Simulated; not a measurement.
# B on Ag(110): change of the work function, part 2 of 5

Aim: the work function of Ag(110) at several coverages of B (shortbridge site), and the dipole that each adsorbate carries.

Plane-wave DFT, PBE, built-in PAW (the session's first sound run).

So far, work function, upper face (eV): step 2 (the clean slab) 4.20.

### Step 3. Adsorbate added, k-mesh 4×5×1, coverage 0.25 ML

System of this step: Ag20B (B/Ag(110)). The cell holds 21 atoms: 20 Ag and 1 B. Cell: a = 8.180 Å, b = 5.784 Å, c = 25.617 Å, α = 90.0°, β = 90.0°, γ = 90.0°. Vacuum lies along c.

The clean slab as it ended is repeated in the plane and the adsorbate is set on one face; the cell's size fixes the coverage, and the k-mesh shrinks with it to keep the sampling density about even. Adsorbate and upper layers relax, since the dipole depends on the height.

The input, input.yaml:

```yaml
crystal:
  lattice:
    - [8.18, 0.0, 0.0]
    - [0.0, 5.7841334702, 0.0]
    - [0.0, 0.0, 25.6172616083]
  atoms:
    - { symbol: Ag, position: [0.0, 0.0, 0.3513256076] }
    - { symbol: Ag, position: [0.25, 0.25, 0.4077732245] }
    - { symbol: Ag, position: [0.0, 0.0, 0.4659453225] }
    - { symbol: Ag, position: [0.25, 0.25, 0.5255371925] }
    - { symbol: Ag, position: [0.0, 0.0, 0.5793581027] }
    - { symbol: Ag, position: [0.0, 0.5, 0.3513256076] }
    - { symbol: Ag, position: [0.25, 0.75, 0.4077732245] }
    - { symbol: Ag, position: [0.0, 0.5, 0.4659453225] }
    - { symbol: Ag, position: [0.25, 0.75, 0.5255371925] }
    - { symbol: Ag, position: [0.0, 0.5, 0.5793581027] }
    - { symbol: Ag, position: [0.5, 0.0, 0.3513256076] }
    - { symbol: Ag, position: [0.75, 0.25, 0.4077732245] }
    - { symbol: Ag, position: [0.5, 0.0, 0.4659453225] }
    - { symbol: Ag, position: [0.75, 0.25, 0.5255371925] }
    - { symbol: Ag, position: [0.5, 0.0, 0.5793581027] }
    - { symbol: Ag, position: [0.5, 0.5, 0.3513256076] }
    - { symbol: Ag, position: [0.75, 0.75, 0.4077732245] }
    - { symbol: Ag, position: [0.5, 0.5, 0.4659453225] }
    - { symbol: Ag, position: [0.75, 0.75, 0.5255371925] }
    - { symbol: Ag, position: [0.5, 0.5, 0.5793581027] }
    - { symbol: B, position: [0.0, 0.25, 0.6486743924] }
kpoints:
  mp_grid: { grid: [4, 5, 1] }
hamiltonian:
  xc: pbe
scf:
  occupations: { method: fermi_dirac, width: 0.1 }
  convergence: { dr2_threshold: 1.0e-08 }
efield:
  axis: 3
  dipole_correction: true
  ramp_position: 0.97
  ramp_width: 0.06
relax:
  f_tol: 0.02
  max_steps: 60
  constraints: [{ sites: [0, 1, 5, 6, 10, 11, 15, 16] }]
output:
  bader: true
  dos: { projected: true, e_range: [-8, 4] }
  write_potential: true
  write_density: true
  volumetric_format: npy
  elf: true
```

Started as:

```console
> dft run input.yaml --threads 4 --pin off --max-ram 12288MiB --backend cpu --events-out ev --progress --plain --runs-dir out
```

Numbers of over 12 decimals in the logs are rounded to 6 here.

Log:

```text
[...]
Crystal: 21 atoms, lattice volume = 1212.061 Å³
Basis set: ecut = 420 eV, 23681 PW (Γ), exchange–correlation on 120×80×360 points (8 copies of the dense FFT grid, shifted against one another)
Bands: 230, of which v1, the nominal top of the filled ones, is band 192 counted from 1 (191 counted from 0)
Symmetry: 4 space group operations
[...]
k-points: 9 of 20
[...]
SCF iter   1: F=—  HF=-151957.907039 eV  |F-HF|=—  |Δ(HF+E_count)|=         —  Δρ=1.31e-3  dr2=5.33e-2  ethr=1.77e-3  p=-0.157 e·Å  D=-2.35e-2 V/Å  ΔV_dip=0.60 eV  dr2_dipole=1.61e-3  V_vac-E_F(+/−)=4.67/4.06 eV  ⟨swp⟩=9.1  Hψ=8608  notcnv=0  defer=128
[...]
SCF iter  10: F=-151957.928040 eV  HF=-151957.928040 eV  |F-HF|=1.14e-8  |Δ(HF+E_count)|=   3.48e-8  Δρ=4.05e-7  dr2=2.28e-9  ethr=2.61e-12  p=-0.144 e·Å  D=-2.15e-2 V/Å  ΔV_dip=0.55 eV  dr2_dipole=7.32e-11  V_vac-E_F(+/−)=4.73/4.18 eV  ⟨swp⟩=18.8  Hψ=15294  notcnv=0
SCF 1 converged in 10 iterations: F = -151957.928040 eV  dr2 = 2.28e-9
[...]
relax step   1: F+E_penalty+E_count = -151957.92804042 eV  Δ(F+E_penalty+E_count) = +0.000e0 eV  max|allowed force component| = 1.421e0 eV/Å  Δτ_max = 0.0000 Å  (10 SCF iters, accepted)
[...]
SCF iter  10: F=-151958.163312 eV  HF=-151958.163312 eV  |F-HF|=3.12e-8  |Δ(HF+E_count)|=   2.87e-8  Δρ=3.85e-7  dr2=1.82e-9  ethr=2.61e-12  p=-0.141 e·Å  D=-2.11e-2 V/Å  ΔV_dip=0.54 eV  dr2_dipole=4.26e-11  V_vac-E_F(+/−)=4.74/4.20 eV  ⟨swp⟩=14.0  Hψ=13549  notcnv=0
SCF 2 converged in 10 iterations: F = -151958.163312 eV  dr2 = 1.82e-9
[...]
relax step   2: F+E_penalty+E_count = -151958.16331171 eV  Δ(F+E_penalty+E_count) = -2.353e-1 eV  max|allowed force component| = 8.452e-1 eV/Å  Δτ_max = 0.1577 Å  (10 SCF iters, accepted)
SCF iter   1: F=—  HF=-151958.253330 eV  |F-HF|=—  |Δ(HF+E_count)|=         —  Δρ=3.21e-3  dr2=3.26e-1  ethr=9.14e-4  p=-0.141 e·Å  D=-2.11e-2 V/Å  ΔV_dip=0.54 eV  dr2_dipole=2.83e-2  V_vac-E_F(+/−)=4.77/4.23 eV  ⟨swp⟩=4.2  Hψ=4207  notcnv=0  defer=170
[...]
SCF iter  10: F=-151958.209268 eV  HF=-151958.209268 eV  |F-HF|=2.17e-8  |Δ(HF+E_count)|=   2.26e-8  Δρ=3.01e-7  dr2=1.09e-9  ethr=2.61e-12  p=-0.135 e·Å  D=-2.02e-2 V/Å  ΔV_dip=0.52 eV  dr2_dipole=3.23e-14  V_vac-E_F(+/−)=4.74/4.23 eV  ⟨swp⟩=13.7  Hψ=13487  notcnv=0
SCF 3 converged in 10 iterations: F = -151958.209268 eV  dr2 = 1.09e-9
relax step   3: F+E_penalty+E_count = -151958.20926831 eV  Δ(F+E_penalty+E_count) = -4.596e-2 eV  max|allowed force component| = 5.165e-1 eV/Å  Δτ_max = 0.1919 Å  (10 SCF iters, accepted)
[...]
relax step   4: F+E_penalty+E_count = -151958.23275751 eV  Δ(F+E_penalty+E_count) = -2.349e-2 eV  max|allowed force component| = 4.201e-2 eV/Å  Δτ_max = 0.0348 Å  (9 SCF iters, accepted)
SCF iter   1: F=—  HF=-151958.234101 eV  |F-HF|=—  |Δ(HF+E_count)|=         —  Δρ=1.98e-4  dr2=4.34e-4  ethr=8.10e-6  p=-0.136 e·Å  D=-2.03e-2 V/Å  ΔV_dip=0.52 eV  dr2_dipole=2.35e-7  V_vac-E_F(+/−)=4.74/4.22 eV  ⟨swp⟩=2.4  Hψ=3623  notcnv=0  defer=187
[...]
SCF iter   7: F=-151958.233389 eV  HF=-151958.233389 eV  |F-HF|=1.11e-9  |Δ(HF+E_count)|=   8.91e-9  Δρ=6.25e-7  dr2=4.36e-9  ethr=2.61e-12  p=-0.136 e·Å  D=-2.03e-2 V/Å  ΔV_dip=0.52 eV  dr2_dipole=4.28e-11  V_vac-E_F(+/−)=4.74/4.22 eV  ⟨swp⟩=10.2  Hψ=14738  notcnv=0
SCF 5 converged in 7 iterations: F = -151958.233389 eV  dr2 = 4.36e-9
relax step   5: F+E_penalty+E_count = -151958.23338913 eV  Δ(F+E_penalty+E_count) = -6.316e-4 eV  max|allowed force component| = 5.249e-3 eV/Å  Δτ_max = 0.0109 Å  (7 SCF iters, accepted)
NSCF: frozen V_eff on 9 k-points
the band table was solved once a step of the walk had ended and its energy, with any forces and stress, was formed, with the checks that follow a solve (8070 applications of the Hamiltonian). They found nothing against the state; the energy, forces and stress were not computed again (output.eigenvalues in the input reference)
WARN: The output density's exchange-correlation potential varies sharply where the density is thin. Do not read a vacuum level from v_tot or v_xc, or from such a field of the output density. On a cell that repeats whose density bears no net charge and no dipole along the vacuum's axis use v_es (v_loc + v_h of the components); under efield.dipole_correction with no amplitude use v_es + v_field, which holds any externa [...]
SCF converged after 7 iterations
Free energy (F): -151958.233389 eV
[...]
Internal energy: -151957.987623 eV  (E = F + TS)
E sigma→0 (E₀):  -151958.110506 eV
Entropy (-TS):   -0.245766 eV (-11.703 meV/atom)
Fermi energy:    1.773577 eV
Dipole field:    D = -0.020286 V/Å  (p = -0.135884 e·Å, saw-weighted, corrected)
Work function:   Φ+ = 4.7407 eV   Φ− = 4.2210 eV
[...]
--- Forces (eV/Å), atoms counted from 1 ---
  atom   1  Ag     0.00000000    -0.02778784     0.15527819
  atom   2  Ag    -0.02384247     0.00000000    -0.13108792
  atom   3  Ag     0.00000000     0.00116057    -0.00095977
  atom   4  Ag     0.00239919     0.00000000    -0.00524912
  atom   5  Ag     0.00000000    -0.00421923     0.00431087
  atom   6  Ag     0.00000000     0.02778784     0.15527819
  atom   7  Ag    -0.04365768     0.00000000    -0.11528573
  atom   8  Ag    -0.00000000    -0.00116057    -0.00095977
  atom   9  Ag     0.00399006     0.00000000    -0.00322606
  atom  10  Ag    -0.00000000     0.00421923     0.00431087
  atom  11  Ag     0.00000000     0.03801527     0.10327614
  atom  12  Ag     0.02384247     0.00000000    -0.13108792
  atom  13  Ag    -0.00000000     0.00071912    -0.00036650
  atom  14  Ag    -0.00239919     0.00000000    -0.00524912
  atom  15  Ag    -0.00000000    -0.00042789    -0.00472545
  atom  16  Ag     0.00000000    -0.03801527     0.10327614
  atom  17  Ag     0.04365768     0.00000000    -0.11528573
  atom  18  Ag     0.00000000    -0.00071912    -0.00036650
  atom  19  Ag    -0.00399006     0.00000000    -0.00322606
  atom  20  Ag    -0.00000000     0.00042789    -0.00472545
  atom  21  B     -0.00000000     0.00000000    -0.00391363
  max |Σ_I F_I| component: 1.57e-5 eV/Å
--- Band table (eV; the first three rows and the last of 9) ---
  k-point 0: bands = [... 188 lower, 1.4711, 1.5704, 1.7371, 2.0300, 2.0775, 2.5447, 2.5531, 2.6236, ... 34 higher]
  k-point 1: bands = [... 188 lower, 0.7901, 0.7988, 1.4680, 1.7889, 1.9198, 2.1665, 2.6608, 2.7916, ... 34 higher]
  k-point 2: bands = [... 188 lower, 0.7543, 0.7774, 0.9195, 1.4990, 1.5364, 1.8067, 2.4017, 2.4786, ... 34 higher]
  k-point 8: bands = [... 188 lower, 0.2354, 1.2100, 1.4540, 2.0654, 2.3596, 2.6484, 2.9180, 2.9829, ... 34 higher]
--- Relaxed structure (5 steps of the walk, 5 accepted, 0 SCFs on fresh bases) ---
  F+E_penalty+E_count = -151958.23338913 eV   max|allowed force component| = 5.249e-3 eV/Å
  atoms:
    - { symbol: Ag, position: [0.0, 0.0, 0.3513256076] }
    - { symbol: Ag, position: [0.250000, 0.250000, 0.4077732245] }
    - { symbol: Ag, position: [6.937958683990277e-19, -0.000361454, 0.467276] }
    - { symbol: Ag, position: [0.250226, 0.250000, 0.526032] }
    - { symbol: Ag, position: [1.3090626008195224e-18, -0.012202, 0.581868] }
    - { symbol: Ag, position: [0.0, 0.500000, 0.3513256076] }
    - { symbol: Ag, position: [0.250000, 0.750000, 0.4077732245] }
    - { symbol: Ag, position: [6.937958683990282e-19, 0.500361, 0.467276] }
    - { symbol: Ag, position: [0.252223, 0.750000, 0.525655] }
    - { symbol: Ag, position: [1.3090626008195249e-18, 0.512202, 0.581868] }
    - { symbol: Ag, position: [0.500000, 0.0, 0.3513256076] }
    - { symbol: Ag, position: [0.750000, 0.250000, 0.4077732245] }
    - { symbol: Ag, position: [0.500000, 0.000496414, 0.466238] }
    - { symbol: Ag, position: [0.749774, 0.250000, 0.526032] }
    - { symbol: Ag, position: [0.500000, 0.000621317, 0.580346] }
    - { symbol: Ag, position: [0.500000, 0.500000, 0.3513256076] }
    - { symbol: Ag, position: [0.750000, 0.750000, 0.4077732245] }
    - { symbol: Ag, position: [0.500000, 0.499504, 0.466238] }
    - { symbol: Ag, position: [0.747777, 0.750000, 0.525655] }
    - { symbol: Ag, position: [0.500000, 0.499379, 0.580346] }
    - { symbol: B, position: [-6.657850793901576e-18, 0.250000, 0.635908] }
--- Bader charges: 21 sites ---
  site symbol  charge [e]  shift [e]
     0     Ag     -0.0131     0.0000
     1     Ag     -0.0052     0.0000
     2     Ag      0.0176     0.0000
     3     Ag      0.0056     0.0000
     4     Ag     -0.0867     0.0038
     5     Ag     -0.0131     0.0000
     6     Ag     -0.0017     0.0000
     7     Ag      0.0176     0.0000
     8     Ag     -0.0177     0.0000
     9     Ag     -0.0867     0.0038
    10     Ag     -0.0091     0.0000
    11     Ag     -0.0052     0.0000
    12     Ag      0.0252     0.0000
    13     Ag      0.0056     0.0000
    14     Ag      0.0180     0.0000
    15     Ag     -0.0091     0.0000
    16     Ag     -0.0016     0.0000
    17     Ag      0.0252     0.0000
    18     Ag     -0.0177     0.0000
    19     Ag      0.0180     0.0000
    20      B      0.1341     0.0076
  estimated error of the sums over rays = 3.5e-4 e
```

Elapsed: 9.3 min, on 4 threads of Arm Neoverse V1, shared host; peak memory 6.1 GiB.

Relaxation path:

| step | energy less that of the first step (eV) | largest force component (eV/Å) |
| --- | --- | --- |
| 1 | 0.0000 | 1.4212 |
| 2 | -0.2353 | 0.8452 |
| 3 | -0.2812 | 0.5165 |
| 4 | -0.3047 | 0.0420 |
| 5 | -0.3053 | 0.0052 |

Forces are held to the 4 operations that the run works with; a distortion that breaks them can't arise in this run.

The atoms that moved most (Å):

| atom | dx | dy | dz | length |
| --- | --- | --- | --- | --- |
| B21 | 0.000 | 0.000 | -0.327 | 0.327 |
| Ag10 | 0.000 | 0.071 | 0.064 | 0.095 |
| Ag5 | 0.000 | -0.071 | 0.064 | 0.095 |
| Ag8 | 0.000 | 0.002 | 0.034 | 0.034 |
| Ag3 | 0.000 | -0.002 | 0.034 | 0.034 |
| Ag15 | 0.000 | 0.004 | 0.025 | 0.026 |
| Ag20 | 0.000 | -0.004 | 0.025 | 0.026 |
| Ag19 | -0.018 | 0.000 | 0.003 | 0.018 |

The relaxed structure:

```xyz
21
Lattice="8.1800 0.0000 0.0000 0.0000 5.7841 0.0000 0.0000 0.0000 25.6173" Properties=species:S:1:pos:R:3
Ag    0.0000    0.0000    9.0000
Ag    2.0450    1.4460   10.4460
Ag    0.0000   -0.0021   11.9703
Ag    2.0469    1.4460   13.4755
Ag    0.0000   -0.0706   14.9059
Ag    0.0000    2.8921    9.0000
Ag    2.0450    4.3381   10.4460
Ag    0.0000    2.8942   11.9703
Ag    2.0632    4.3381   13.4658
Ag    0.0000    2.9626   14.9059
Ag    4.0900    0.0000    9.0000
Ag    6.1350    1.4460   10.4460
Ag    4.0900    0.0029   11.9438
Ag    6.1331    1.4460   13.4755
Ag    4.0900    0.0036   14.8669
Ag    4.0900    2.8921    9.0000
Ag    6.1350    4.3381   10.4460
Ag    4.0900    2.8892   11.9438
Ag    6.1168    4.3381   13.4658
Ag    4.0900    2.8885   14.8669
B     0.0000    1.4460   16.2902
```

Numbers from this step:

- energy at zero smearing: -151958.1105 eV
- work function, upper face: 4.741 eV
- work function, lower face: 4.221 eV
- dipole along the normal: -0.1359 e·Å
- step between the vacuum levels: 0.5197 eV

Running mean over 1.446 Å of the planar mean; the ramp of the sawtooth is left out. The electron's electrostatic potential energy less the Fermi level by z:

| z (Å) | electron's electrostatic potential energy less the Fermi level (eV) |
| --- | --- |
| 3.0 | 4.22 |
| 3.5 | 4.22 |
| 4.0 | 4.22 |
| 4.5 | 4.22 |
| 5.0 | 4.22 |
| 5.5 | 4.21 |
| 6.0 | 4.20 |
| 6.5 | 4.14 |
| 7.0 | 3.95 |
| 7.5 | 3.18 |
| 8.0 | 0.835 |
| 8.5 | -2.50 |
| 9.0 | -4.94 |
| 9.5 | -5.73 |
| 10.0 | -5.88 |
| 10.5 | -5.78 |
| 11.0 | -5.61 |
| 11.5 | -5.60 |
| 12.0 | -5.65 |
| 12.5 | -5.57 |
| 13.0 | -5.62 |
| 13.5 | -5.93 |
| 14.0 | -6.13 |
| 14.5 | -5.94 |
| 15.0 | -4.78 |
| 15.5 | -2.30 |
| 16.0 | 0.552 |
| 16.5 | 2.55 |
| 17.0 | 3.65 |
| 17.5 | 4.39 |
| 18.0 | 4.65 |
| 18.5 | 4.72 |
| 19.0 | 4.73 |
| 19.5 | 4.74 |
| 20.0 | 4.74 |
| 20.5 | 4.74 |
| 21.0 | 4.74 |
| 21.5 | 4.74 |
| 22.0 | 4.74 |
| 22.5 | 4.74 |

The density of states has structure finer than the step of the table below, so its rows give means over 0.25 eV, whole bins alone (the curve runs from -8 to 1.98 eV). Peaks (eV: height): -4.960: 97.1, -4.900: 115, -4.300: 94.1, -4.210: 104, -3.820: 94.2, -3.280: 117, -3.130: 92.6.

Table of density of states by energy, zero at the Fermi level; means over each step:

energy (eV), density of states (states/eV a cell) and a bar:
```
    -7.75          2 #
    -7.50          0 
    -7.25          0 
    -7.00          0 
    -6.75          2 #
    -6.50          3 #
    -6.25          5 ##
    -6.00         21 ########
    -5.75         54 ####################
    -5.50         57 #####################
    -5.25         48 ##################
    -5.00         69 ##########################
    -4.75         62 ########################
    -4.50         64 ########################
    -4.25         77 #############################
    -4.00         58 ######################
    -3.75         73 ############################
    -3.50         71 ###########################
    -3.25         79 ##############################
    -3.00         74 ############################
    -2.75         18 #######
    -2.50          5 ##
    -2.25          3 #
    -2.00          6 ##
    -1.75          3 #
    -1.50          6 ##
    -1.25          5 ##
    -1.00          8 ###
    -0.75          6 ##
    -0.50          6 ##
    -0.25          8 ###
     0.00          6 ##
     0.25          9 ###
     0.50          5 ##
     0.75          7 ###
     1.00          9 ####
     1.25          7 ###
     1.50          9 ###
     1.75          7 ##
```

Projected DOS per atom over height of the atomic layer and energy from the Fermi level. Layers: Ag4 Ag4 Ag4 Ag4 Ag4 B from below.

Ten even steps from '0' (0.00 states/eV) to '9' (5.05 states/eV), each cell a mean:
```
000001
000003
000003
000002
000002
000001
000001
000000
000000
000000
333220
976760
856660
856660
565660
464660
267550
024320
000000
000000
000000
000002
```
Columns: height of the atomic layer (Å) from 9 to 16.3; rows upwards: energy from the Fermi level (eV) from -7.96 to 1.95.

Valence density in the cb plane at fractional x = 0.000, with atoms of Ag and B within 0.2 Å of it. It is the smooth field of the valence electrons, not physical close to the nuclei.

Ten steps, logarithmic in the rise over the least value, from '0' (0 e/Å³) to '9' (19 e/Å³), each cell a mean:
```
03689852125898621258996310000000000000000000
01466531113565311136764100000000000000000000
00123211011232110112332100000000000000000000
00111110001111100111211000000000000000000000
00123211011232110112332100000000000000000000
01466531113666311136764200000000000000000000
03689852125898621258996310000000000000000000
13799852126999621258996311000000000000000000
02578741124787521146774321100000000000000000
01244321112444211123433332100000000000000000
00112110001121110011123322210000000000000000
00112110001121110011123322210000000000000000
01244321112444211123433332100000000000000000
02578741124787521146774321100000000000000000
13799852126999621258996311000000000000000000
```
Columns run along c (16.0 Å, from fractional 0.30 to 0.92 of the cell), rows up along b (5.8 Å). Atoms in or near the plane, at fractional coordinates: Ag at (0.35, 0.00), Ag at (0.47, 0.00), Ag at (0.58, 0.99), Ag at (0.35, 0.50), Ag at (0.47, 0.50), Ag at (0.58, 0.51), B at (0.64, 0.25).

Electrostatic potential energy in the cb plane at fractional x = 0.000, with atoms of Ag and B within 0.2 Å of it. With pseudopotentials it is smooth inside the atoms' cores, unlike the true potential.

Ten even steps from '0' (-40 eV) to '9' (7 eV), each cell a mean:
```
97300158984101479840003799999999999999999999
98633479986434689863225899999999999999999999
99877899998777899987678999999999999999999999
99998999999989999998889999999999999999999999
99877899998777899987668999999999999999999999
98633479986323689863225899999999999999999999
97300158984101479841003799999999999999999999
97200148973000379841003799999999999999999999
97421268985212589863124788999999999999999999
99755689998656799987666435899999999999999999
99988899999888999999886000699999999999999999
99988899999888999999886000699999999999999999
99755689998656899987666435899999999999999999
97411268985212589863124788999999999999999999
96200148973000379840002799999999999999999999
```
Columns run along c (16.0 Å, from fractional 0.30 to 0.92 of the cell; values clipped at the 3rd and 97th percentile), rows up along b (5.8 Å). Atoms in or near the plane, at fractional coordinates: Ag at (0.35, 0.00), Ag at (0.47, 0.00), Ag at (0.58, 0.99), Ag at (0.35, 0.50), Ag at (0.47, 0.50), Ag at (0.58, 0.51), B at (0.64, 0.25).

ELF in the cb plane at fractional x = 0.000, with atoms of Ag and B within 0.2 Å of it. It is the smooth field of the valence electrons, not physical close to the nuclei.

Ten even steps from '0' (0.00) to '9' (0.93), each cell a mean:
```
12577642124676421246875222221000000000000000
12345421112454311124553211100000000000000000
11222211111222111112222211000000000000000000
11111111111111111111222111000000000000000000
11222211111222111112222211000000000000000000
12345421112454311124553221100000000000000000
12577642124676421246875222321000000000000000
13578642124787521246874235654210000000000000
12466531113565321235653478987521000000000000
11233321112333211122335789998641000000000000
11111111111111111111236425999752000000000000
11111111111111111111236425999752000000000000
11233321112333211122335789998641000000000000
12466531113565321235653478987521000000000000
13578642124787521246875235654210000000000000
```
Columns run along c (16.0 Å, from fractional 0.30 to 0.92 of the cell), rows up along b (5.8 Å). Atoms in or near the plane, at fractional coordinates: Ag at (0.35, 0.00), Ag at (0.47, 0.00), Ag at (0.58, 0.99), Ag at (0.35, 0.50), Ag at (0.47, 0.50), Ag at (0.58, 0.51), B at (0.64, 0.25).

The relaxation took 5 steps and lowered the energy by 0.31 eV; the largest force on the free atoms ends at 0.0052 eV/Å.

By hand: a sheet of dipoles makes a step −p/(ε₀A) in the electron's potential. With e/ε₀ = 180.95 V·Å, p = -0.1359 e·Å and A = 47.31 Å², that is −180.95 × (-0.1359) / 47.31 = +0.520 eV, and the two vacuum levels of the run differ by +0.520 eV.

The covered face has 4.74 eV, +0.54 eV against the clean one; the bare back face has moved by +0.03 eV, a measure of how thin the slab is.

(Part 2 of 5 ends here.)

[Logs are printed without paths, hosts, clocks, repeated set-up lines and the standing remarks that a program may print on its own settings, such as how far it seeks lower states.]

[Hosts, paths, dates, database ids (printed as entryN), source tags and the programs' standing remarks are cut or masked in the printed files.]

[Maps of the electrostatic potential energy from the program leave out the sawtooth potential of an applied field or a dipole correction, so their vacuum need not be flat; planar profiles and work functions include it.]

[The density of states shown here was stored with 400 of the rows of the run's finer table, so its peaks can read low, often by over a quarter, or be missed, and its means over a window can be off by a tenth or more.]
